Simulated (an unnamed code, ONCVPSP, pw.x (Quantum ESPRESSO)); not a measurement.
## H: does the ONCV potential hold in the solid?

```
Element                 : H (Z = 1)
Generator               : ONCVPSP 4.0.1
Type                    : optimised norm-conserving Vanderbilt (ONCV)
Functional              : PBE
Relativity              : scalar-relativistic
Frozen core             : none
Valence charge          : 1
Reference configuration : 1s0.5 (charge +0.5)
Partial waves           : 1s: rc 1.20 bohr, ncon 3, nbas 7, qcut 5.5 1/bohr, 1 projector; p scattering state at 0.08 Ha: rc 1.25 bohr, ncon 5, nbas 8, qcut 7.7 1/bohr, 1 projector
Local potential         : polynomial inside 0.80 bohr (lpopt 4, dvloc0 -1 Ha)
Core correction         : none
```

Crystal test: diamond H in pw.x 7.5, no spin, 15³ k-points, Fermi–Dirac smearing 0.01 Ry, cutoffs 75/300 Ry. The reference is all-electron LAPW (unnamed code) with the same functional, mesh and smearing; V0 and B0 come from Birch–Murnaghan fits to the pressures at five volumes. Errors are pseudo minus all-electron; Δ is the rms difference of the E(V) curves that follow from these fits, minima aligned, over ±6 % about the mean V0. Mesh and smearing are coarse, so the numbers serve the comparison and aren't converged zero-temperature values; the lattice is a test structure that the element need not adopt.

| V (Å³/atom) | P all-electron (GPa) | P pseudo (GPa) |
| --- | --- | --- |
| 3.256 | 4.83 | 3.88 |
| 3.341 | 2.18 | 1.30 |
| 3.427 | -0.21 | -1.02 |
| 3.513 | -2.36 | -3.11 |
| 3.598 | -4.29 | -5.00 |

All-electron: a0 = 3.013 Å (V0 = 3.42 Å³/atom), B0 = 91.2 GPa.

Pseudopotential: mean pressure error (GPa): -0.82; a0 (Å): 3.004; a0 error (%): -0.30; B0 error (%): +0.2; Δ (meV/atom): 0.6.

At the middle volume, how do free energy and pressure move when the wave cutoff is lowered (ecutrho kept at four times it)?

```
cutoff (Ry)  shift of F (meV/atom)  shift of P (GPa)
         34                   +2.9             -0.48
         45                   +1.8             -0.06
         60                   +0.5             -0.15
```

Input at the middle volume:

```
&control
  calculation='scf', prefix='x', pseudo_dir='./', outdir='./tmp', tstress=.true., disk_io='none'
/
&system
  ibrav=0, nat=2, ntyp=1, ecutwfc=75, ecutrho=300, nbnd=8,
  occupations='smearing', smearing='fd', degauss=0.01
/
&electrons
  conv_thr=1e-09, mixing_beta=0.4, electron_maxstep=70
/
ATOMIC_SPECIES
H 1.0 H.UPF
CELL_PARAMETERS angstrom
  0.00000000 1.50766447 1.50766447
  1.50766447 0.00000000 1.50766447
  1.50766447 1.50766447 0.00000000
ATOMIC_POSITIONS crystal
H 0.0000 0.0000 0.0000
H 0.2500 0.2500 0.2500
K_POINTS automatic
15 15 15 0 0 0
```

```bash
pw.x < H.scf.in > H.scf.out
```

Lines of the output:

```
Message from routine setup:
     using ibrav=0 with symmetry is DISCOURAGED, use correct ibrav instead
     lattice parameter (alat)  =       4.0292  a.u.
     unit-cell volume          =      46.2531 (a.u.)^3
     number of electrons       =         2.00
     number of Kohn-Sham states=            8
     kinetic-energy cutoff     =      75.0000  Ry
     charge density cutoff     =     300.0000  Ry
     scf convergence threshold =      1.0E-09
     Exchange-correlation= PBE
     number of k points=   120  Fermi-Dirac smearing, width (Ry)=  0.0100
     iteration #  1     ecut=    75.00 Ry     beta= 0.40
     total energy              =      -2.21907740 Ry
     estimated scf accuracy    <       0.00027235 Ry
     iteration #  2     ecut=    75.00 Ry     beta= 0.40
     total energy              =      -2.21933713 Ry
     estimated scf accuracy    <       0.00010834 Ry
     iteration #  3     ecut=    75.00 Ry     beta= 0.40
     total energy              =      -2.21936240 Ry
     estimated scf accuracy    <       0.00000013 Ry
     iteration #  4     ecut=    75.00 Ry     beta= 0.40
     total energy              =      -2.21936247 Ry
     estimated scf accuracy    <       0.00000002 Ry
     iteration #  5     ecut=    75.00 Ry     beta= 0.40
     the Fermi energy is     2.5449 ev
!    total energy              =      -2.21936248 Ry
     estimated scf accuracy    <          2.2E-11 Ry
     smearing contrib. (-TS)   =      -0.00031703 Ry
     The total energy is F=E-TS. E is the sum of the following terms:
     one-electron contribution =       0.89117636 Ry
     hartree contribution      =       0.12461775 Ry
     xc contribution           =      -1.34411995 Ry
     ewald contribution        =      -1.89071962 Ry
     convergence has been achieved in   5 iterations
          total   stress  (Ry/bohr**3)                   (kbar)     P=      -10.23
     Message from routine punch:
     Nothing written, as per user request (disk_io='none')
```

The 8 pw.x runs together took about 22 s on one core of a shared server CPU.
